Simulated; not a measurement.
## Phonon dispersion of In$_{2}$PN

Theory: DFT PBEsol, scalar-relativistic, plane waves, PAW. Cutoff 420 eV, 12×12×8 k-points (Γ-centred), Fermi-Dirac smearing of 0.15 eV. No spin polarisation. Phonons by linear response, acoustic sum rule imposed.

Equilibrium structure at this level:
```yaml
crystal:
  lattice:
    - [3.81570, 0.00000, 0.00000]
    - [-1.90785, 3.30449, 0.00000]
    - [0.00000, 0.00000, 6.38436]
  atoms:
    - { symbol: In, position: [0.00000, 0.00000, 0.53854] }
    - { symbol: In, position: [0.66667, 0.33333, 0.96721] }
    - { symbol: P, position: [0.66667, 0.33333, 0.36709] }
    - { symbol: N, position: [0.00000, 0.00000, 0.87716] }
```

The cell was built by swapping an element in a database structure (itself possibly hypothetical) and relaxing; it need not be the stable form of this composition. In a metal, frequencies and elastic constants depend on the k mesh and the smearing, soft modes and shear constants most. Spin polarisation was left out, and a magnetic state may lie lower. A semilocal functional can close a gap that the real compound has.

Force constants from linear response on a 3×3×2 q mesh.

Q: Is the structure dynamically stable on the q mesh?

A: Yes, on this mesh: no mode is imaginary.

Q: Give the frequencies (cm⁻¹) at the points of high symmetry.

A:
| point | q | frequencies |
| --- | --- | --- |
| M | 0.500 0.000 0.000 | 50 91 93 109 155 169 333 336 363 370 442 493 |
| K | 0.333 0.333 0.000 | 89 95 104 119 148 152 333 343 364 404 416 494 |
| A | 0.000 0.000 0.500 | 37 37 59 59 115 135 312 312 351 352 352 511 |
| L | 0.500 0.000 0.500 | 55 66 88 94 173 180 331 336 365 373 433 488 |
| H | 0.333 0.333 0.500 | 63 72 90 120 162 178 325 346 363 398 420 483 |

Cost: 1 run of about 93 core-minutes, on Intel Xeon Platinum 8259CL (Skylake/Cascade Lake) (shared hosts).